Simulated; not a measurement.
Theory: DFT PBE, scalar-relativistic, plane waves, PAW. Several structures of Mg₇Te from a search were relaxed, and the powder pattern of one of them was computed from 10° to 70° in 2θ (λ = 1.5406 Å).

Cu Kα1 powder pattern (kinematic, no thermal factors).
```csv
2θ (°),relative intensity
17.29,59
24.54,13
30.18,30
34.98,100
39.27,15
43.20,4
46.86,18
50.31,17
53.60,9
56.75,5
59.79,4
62.74,35
65.62,10
```

Task: Which structure gives it?
A.

```cif
data_structure
_symmetry_space_group_name_H-M 'Fm-3m'
_symmetry_Int_Tables_number 225
_cell_length_a 9.1037
_cell_length_b 9.1037
_cell_length_c 9.1037
_cell_angle_alpha 90.000
_cell_angle_beta 90.000
_cell_angle_gamma 90.000
_cell_volume 754.49
loop_
_atom_site_label
_atom_site_type_symbol
_atom_site_symmetry_multiplicity
_atom_site_Wyckoff_symbol
_atom_site_fract_x
_atom_site_fract_y
_atom_site_fract_z
_atom_site_occupancy
Mg1 Mg 24 d 0.25000 0.00000 0.75000 1
Mg2 Mg 4 a 0.00000 0.00000 0.00000 1
Te1 Te 4 b 0.50000 0.00000 0.00000 1
```

B.

```cif
data_structure
_symmetry_space_group_name_H-M 'P-6m2'
_symmetry_Int_Tables_number 187
_cell_length_a 6.3606
_cell_length_b 6.3606
_cell_length_c 5.3815
_cell_angle_alpha 90.000
_cell_angle_beta 90.000
_cell_angle_gamma 120.000
_cell_volume 188.55
loop_
_atom_site_label
_atom_site_type_symbol
_atom_site_symmetry_multiplicity
_atom_site_Wyckoff_symbol
_atom_site_fract_x
_atom_site_fract_y
_atom_site_fract_z
_atom_site_occupancy
Mg1 Mg 3 j 0.50139 0.00279 0.00000 1
Mg2 Mg 3 k 0.65967 0.82984 0.50000 1
Mg3 Mg 1 f 0.66667 0.33333 0.50000 1
Te1 Te 1 a 0.00000 0.00000 0.00000 1
```

C.

```cif
data_structure
_symmetry_space_group_name_H-M 'Im-3m'
_symmetry_Int_Tables_number 229
_cell_length_a 7.2488
_cell_length_b 7.2488
_cell_length_c 7.2488
_cell_angle_alpha 90.000
_cell_angle_beta 90.000
_cell_angle_gamma 90.000
_cell_volume 380.89
loop_
_atom_site_label
_atom_site_type_symbol
_atom_site_symmetry_multiplicity
_atom_site_Wyckoff_symbol
_atom_site_fract_x
_atom_site_fract_y
_atom_site_fract_z
_atom_site_occupancy
Mg1 Mg 8 c 0.25000 0.75000 0.25000 1
Mg2 Mg 6 b 0.00000 0.00000 0.50000 1
Te1 Te 2 a 0.00000 0.00000 0.00000 1
```

Result: C. Its strongest line, at 2θ = 34.98°, has d = λ/(2 sin θ) = 2.563 Å and is the (2 2 0) reflection of the conventional Im-3m cell with a = 7.249 Å. The others have their strongest lines at 34.1° (Fm-3m); 36.6° (P-6m2). In energy it lies 85 meV/atom above the lowest of those shown.

These are computed cells and needn't be stable.

Cost: 3 of the runs behind this (PBE cell relaxation; inputs of 8 atoms) took 9.4 to 66 s of wall time each, on one thread of Intel Xeon 6975P-C (Granite Rapids). Launch command: `dft run input.yaml --threads 1 --pin off --max-ram 2560MiB --backend cpu --events-out ev --progress --plain --runs-dir out`. The hosts were shared, and the program was a development build.
